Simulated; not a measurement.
## P started on a F site in rocksalt LiF, 64 atoms, charge −2

All numbers come from an electronic-structure code (PAW, plane waves, no spin–orbit coupling) at the single k point (¼, ¼, ¼) without its symmetry partners. The atoms were relaxed with PBEsol in a fixed cell; other functionals are single points on those atoms unless said otherwise. The valence top and gap of the host come from its small cell on a dense mesh, with the band extrema sought between the mesh points, lined up by the mean potential, PBEsol gap 9.05 eV, HSE06 gap 11.54 eV. The charge correction uses an assumed dielectric constant of 9.0.

Relaxed structure:

```
F P Li
1.0
     8.01519    0.00000    0.00000
     0.00000    8.01519    0.00000
     0.00000    0.00000    8.01519
F P Li
31 1 32
Cartesian
  1.9992 0.0458 0.0464
  2.0080 0.0662 3.9989
  2.0079 4.0040 0.0672
  6.0186 8.0091 8.0040
  5.9687 0.0461 4.0076
  5.9688 4.0126 0.0462
  5.9479 4.0039 3.9991
  8.0014 1.9796 0.0291
  7.8169 1.8852 3.9452
  8.0033 6.0244 0.1089
  7.7716 6.2538 3.9622
  4.0360 1.9762 0.0290
  4.0976 1.9168 3.9780
  4.0332 6.0254 0.0307
  4.1289 6.2173 3.9428
  8.0004 0.0295 1.9748
  8.0045 0.1178 6.0179
  7.8208 3.9557 1.8824
  7.7665 3.9671 6.2538
  4.0346 0.0293 1.9721
  4.0340 0.0335 6.0206
  4.0965 3.9864 1.9173
  4.1313 3.9476 6.2197
  2.0233 1.9180 1.9181
  2.0633 1.8817 6.2178
  2.0584 6.2093 1.8812
  2.0450 6.2630 6.2569
  5.9852 1.9782 1.9729
  5.9813 1.9784 6.0210
  5.9830 6.0272 1.9738
  5.8933 6.0225 6.0175
  1.8726 4.1469 4.1564
  8.0116 7.9729 7.9646
  7.9529 0.0350 4.0520
  7.9532 4.0553 0.0323
  7.7687 3.7805 3.7713
  4.0100 7.9933 7.9881
  4.0718 0.0513 4.0296
  4.0723 4.0330 0.0529
  4.0737 3.9325 3.9239
  1.9795 1.9407 0.0524
  2.0688 1.9418 3.9293
  1.9582 6.0742 0.0334
  2.2368 6.2631 3.7657
  6.0331 2.0018 7.9893
  5.9653 1.9418 4.0292
  6.0532 6.0163 7.9646
  5.9761 6.0748 4.0525
  1.9798 0.0485 1.9388
  1.9586 0.0384 6.0701
  2.0592 3.9539 1.9449
  2.2462 3.7628 6.2698
  6.0309 7.9966 1.9962
  6.0542 7.9721 6.0116
  5.9659 4.0328 1.9390
  5.9748 4.0545 6.0709
  7.9978 1.9816 1.9783
  0.0654 2.1158 5.9451
  0.0501 5.9631 2.1023
  0.4835 5.5310 5.5326
  4.0282 1.9833 1.9787
  4.0312 1.9820 6.0241
  4.0325 6.0302 1.9784
  3.8919 5.9397 5.9375
```

Chemical potentials μ are those of reference phases of the elements at zero temperature by the same functional (the usual solids, diamond for C, grey Sn, and the molecules H2, N2, O2, F2, Cl2, Br2 and S8).

| functional | E(defect) − E(host) − Σ nμ + q·E_VBM (eV) | monopole (eV) | alignment (eV) | formation energy at E_F = VBM (eV) | moment (μB) | wall time, shared host |
| --- | --- | --- | --- | --- | --- | --- |
| PBEsol | 21.48 | 1.13 | 0.23 | 22.84 | 0 (no spin) | 36 s on 7 threads of Neoverse-V2 (relaxation) |
| HSE06 | 24.87 | 1.13 | 0.22 | 26.22 | 0 (no spin) | 76 s on 7 threads of Neoverse-V2 |

Q: How does the monopole term follow by hand for this cubic cell?

A: q²·α·e²/(4πε₀)/(2εL) with the Madelung constant α = 2.837 and e²/4πε₀ = 14.40 eV·Å: 4 × 2.837 × 14.40 / (2 × 9.0 × 8.015) = 1.13 eV.

HSE06 one-electron levels near the gap (the ten most localised at most), from the host's valence top, not corrected for the charge's images:

```tsv
level (eV)	spin	filling	atoms sharing it	element of the atom with most weight
6.58	both	2.00	3.8	P
6.72	both	2.00	3.6	P
6.73	both	2.00	3.6	P
```

All elements are taken at their own reference at once; growth conditions shift these energies, within the limits that competing phases set.

One k point and a cell of this size can leave errors of several tenths of an eV in such numbers.
